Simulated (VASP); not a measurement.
Here is a VASP 6.6.1 calculation.

File INCAR:

```
SYSTEM = MgS3
ALGO     = Fast           ! electronic algorithm
EDIFF    = 1E-6           ! SCF threshold, eV
ENCUT    = 520            ! plane-wave cutoff, eV
GGA      = PE             ! functional
ISIF     = 2              ! what is computed and relaxed
ISMEAR   = 0              ! smearing method
LASPH    = .TRUE.         ! aspherical terms in the spheres
LCHARG   = .TRUE.         ! write CHGCAR
LELF     = .TRUE.         ! ELF
LREAL    = .FALSE.        ! projectors in reciprocal space
LVHAR    = .TRUE.       
LWAVE    = .FALSE.        ! write WAVECAR
NBANDS   = 18             ! bands
NELM     = 100            ! most SCF steps
PREC     = Accurate       ! precision mode
SIGMA    = 0.1            ! smearing width, eV
```

The input KPOINTS:

```
k-points
0
G
  4 4 4
  0 0 0
```

File POSCAR:

```
MgS3
1.0
    4.2003700962      0.0000000000      0.0000000000
    0.0000000000      4.2003700962      0.0000000000
    0.0000000000      0.0000000000      4.2003700962
Mg S
1 3
Direct
    0.0000000000      0.0000000000      0.0000000000
    0.0000000000      0.5000000000      0.5000000000
    0.5000000000      0.0000000000      0.5000000000
    0.5000000000      0.5000000000      0.0000000000
```

Potentials or basis: VASP PAW PBE potentials, release 64 (Mg, S).

The run is started by

```bash
$ cat potpaw_PBE.64/Mg/POTCAR potpaw_PBE.64/S/POTCAR > POTCAR
$ mpirun -np 1 vasp_std > vasp.out
```

(1) What does it give for the band gap on the k mesh?

(2) What does it give for the pressure?

## Answers

(1) none (metal or under the smearing width).

(2) -3.6 GPa.

Caveat: the k mesh is coarse (spacing up to 0.37 Å⁻¹), so the values aren't converged.

Timing: the PBE single point behind this (4 atoms in its input) took 11 s of wall time on one MPI rank of AMD EPYC 7R13 (Zen 3). The host was shared with other jobs.
